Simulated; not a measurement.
These are results of DFT PBE, scalar-relativistic, plane waves, PAW, and for the lanthanide a 4f-in-core norm-conserving potential, not measurements. Cutoff 690 eV, Γ-centred meshes of about 0.25 Å⁻¹ or finer for metals and 0.3 Å⁻¹ for insulators (2π included), Gaussian smearing. No spin polarisation.

A search over trial structures of TmGa₃Hg₃As₂N₄ gave this relaxed cell.

```cif
data_structure
_symmetry_space_group_name_H-M 'P1'
_symmetry_Int_Tables_number 1
_cell_length_a 3.3631
_cell_length_b 8.2410
_cell_length_c 9.9822
_cell_angle_alpha 105.610
_cell_angle_beta 91.802
_cell_angle_gamma 90.184
_cell_volume 266.30
loop_
_atom_site_label
_atom_site_type_symbol
_atom_site_symmetry_multiplicity
_atom_site_Wyckoff_symbol
_atom_site_fract_x
_atom_site_fract_y
_atom_site_fract_z
_atom_site_occupancy
Tm1 Tm 1 a 0.29569 0.82459 0.68871 1
Ga1 Ga 1 a 0.28265 0.21088 0.55779 1
Ga2 Ga 1 a 0.77338 0.85541 0.45033 1
Ga3 Ga 1 a 0.77789 0.45782 0.49454 1
Hg1 Hg 1 a 0.61098 0.75306 0.19135 1
Hg2 Hg 1 a 0.27787 0.25455 0.19021 1
Hg3 Hg 1 a 0.80920 0.40538 0.86598 1
As1 As 1 a 0.29669 0.15454 0.92940 1
As2 As 1 a 0.32387 0.68842 0.93740 1
N1 N 1 a 0.79019 0.31802 0.62838 1
N2 N 1 a 0.78462 0.69664 0.57457 1
N3 N 1 a 0.27821 0.97297 0.52953 1
N4 N 1 a 0.26913 0.35128 0.40607 1
```

Question: Does it survive phonon and random-displacement tests?

Answer: As far as tested, yes. The phonons at Γ show no imaginary mode. (Phonon run: 10×4×4 k mesh, Gaussian smearing of 0.10 eV.) After random moves of the atoms it relaxes back. Other q points weren't tested. The optical modes at Γ run from 26 to 737 cm⁻¹. Tm has 3 N at 2.14–2.25 Å, 2 Ga at 2.98 Å and 2 As at 2.99–3.11 Å; around Ga on its first site lie 3 N at 1.90–1.94 Å and 1 N at 2.14 Å; Hg on its first site is surrounded by 1 Ga at 2.54 Å and 1 As at 2.60 Å; As on its first site is surrounded by 1 Hg at 2.51 Å, 2 Hg at 2.83–2.90 Å and 1 Tm at 3.11 Å; around N on its first site lie 3 Ga at 1.94–1.98 Å and 1 Hg at 2.28 Å; 8 more sites not described.

Spin–orbit coupling, which can matter for Hg, is left out. Phonons of metals hang on the k mesh and the smearing.

The lanthanide is trivalent by construction, without f bands, f moments or other valences.

Wall time of the runs, where recorded: PBE cell relaxation (13 atoms), 83 s on 8 threads; PBE phonon run, 22 min on 12 threads. They ran on Intel Xeon 6975P-C (Granite Rapids). Launch command of the longer: `dft run input.yaml --threads 12 --pin off --max-ram 43008MiB --backend cpu --events-out ev --progress --plain --runs-dir out`. This isn't a like-for-like benchmark. The hosts were shared, and the program was a development build.
